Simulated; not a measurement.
All numbers below come from DFT PBE, scalar-relativistic, plane waves, PAW. All cells share a 420 eV cutoff and Γ-centred k meshes spaced at most about 0.3 Å⁻¹ (2π included). No spin polarisation.

All energies are static (0 K, no zero-point motion).

Two relaxed structures of Be3Se2S:

A.

```
Be Se S
1.0
     5.36945   -3.09918    0.00000
     5.36945    3.09918    0.00000
     0.00000    0.00000    5.89918
Be Se S
6 4 2
Cartesian
  3.6532 -1.0783 0.6675
  7.0857 -1.0783 0.6675
  5.3695 2.1457 0.7736
  3.6532 1.0783 3.6171
  7.0857 1.0783 3.6171
  5.3695 -2.1457 3.7232
  3.5988 -1.0426 2.9079
  7.1401 1.0426 5.8575
  7.1401 -1.0426 2.9079
  3.5988 1.0426 5.8575
  5.3695 -2.0925 5.8649
  5.3695 2.0925 2.9153
```

B.

```
Be Se S
1.0
     3.58307    0.00000    0.00000
    -1.79153    3.10303    0.00000
     0.00000    0.00000   17.70184
Be Se S
6 4 2
Direct
  0.66667 0.33333 0.61973
  0.33333 0.66667 0.79151
  0.66667 0.33333 0.96313
  0.33333 0.66667 0.46313
  0.66667 0.33333 0.29152
  0.33333 0.66667 0.11973
  0.33333 0.66667 0.66474
  0.66667 0.33333 0.83569
  0.33333 0.66667 0.33569
  0.66667 0.33333 0.16474
  0.33333 0.66667 0.00020
  0.66667 0.33333 0.50020
```

Question: Which arrangement of the elements on these sites is preferred, and by what margin?

Answer: A is lower, by 10 meV/atom. The two share one framework of sites and differ in which element sits where. A has Se and S ordered on wurtzite sites, space group Cmc2_1 (No. 36), 16.4 Å³/atom and a gap of 3.41 eV on its mesh; B has Se and S ordered on wurtzite sites, space group P6_3mc (No. 186), 16.4 Å³/atom and a gap of 3.24 eV. Counting S or Se atoms around Be (for each partner element, those within 1.25 times its shortest distance or 1.15 times the sum of covalent radii, where it is the nearest in units of that sum or under 1.3), A and B both have Be 4. In A, around Be on a site of symmetry 1 lie 1 S at 2.11 Å and 3 Se at 2.24 Å; Se has 4 Be at 2.24 Å; S has 4 Be at 2.11–2.14 Å; 1 more site not described. In B, Be on its first site has 1 S at 2.12 Å and 3 Se at 2.22 Å; around Se on its first site lie 4 Be at 2.22–2.24 Å; S is surrounded by 4 Be at 2.12–2.17 Å; 3 more sites not described. Both come from invented guesses.

Kohn–Sham gaps at this level usually fall short of measured ones. Cells relaxed within their symmetry can be saddle points.
